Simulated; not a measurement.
**Is this AgI structure a true minimum?**

The structure comes from a generated guess, relaxed at this level; another structure or a mixture of phases may lie lower.

Method: DFT PBE, scalar-relativistic, plane waves, PAW. Settings: cutoff 420 eV, Γ-centred mesh 4×4×6 on the computed 8-atom cell, Gaussian smearing of 0.02 eV; no spin polarisation.

The cell below (8 atoms, space group P4_12_12 (No. 92)) is relaxed within its symmetry.

```
Ag I
1.0
     7.99888    0.00000    0.00000
     0.00000    7.99888    0.00000
     0.00000    0.00000    4.44403
Ag I
4 4
Direct
  0.66646 0.66646 0.50000
  0.16646 0.83354 0.25000
  0.33354 0.33354 0.00000
  0.83354 0.16646 0.75000
  0.82987 0.82987 0.00000
  0.32987 0.67013 0.75000
  0.17013 0.17013 0.50000
  0.67013 0.32987 0.25000
```

For the test it was strained at random (σ = 1.5 % a component), the atoms were moved at random (σ = 0.15 Å), and all was relaxed again on a coarse 4×2×2 mesh (in the run’s order of axes) with 0.10 eV smearing, with no symmetry imposed.

Spin–orbit coupling, which can matter for I, is left out.

Question: Does it come back?

Answer: It returns, within 1 meV/atom of the unmoved cell on that mesh and with the same symmetry when read at 0.1 Å (P2_1 at 0.01 Å, so small strains and shifts remain). So it is stable against the distortions that fit this cell and that this random move excites. Modes that don't fit the cell aren't tested. Another cell of AgI relaxed alike, in F-43m, lies 66 meV/atom lower, so this cell isn't the stable form at this level.

Wall time of the runs, where recorded: PBE single point (8 atoms), 5.7 s; PBE cell relaxation (3 runs, 2 to 8 atoms), 54 to 95 s each. They ran on one thread of Arm Neoverse V1 or Intel Xeon 6975P-C (Granite Rapids). Launch command: `dft run input.yaml --threads 1 --pin off --max-ram 2560MiB --backend cpu --events-out ev --progress --plain --runs-dir out`. This isn't a like-for-like benchmark. The hosts were shared, so the times are rough. The program was a development build.
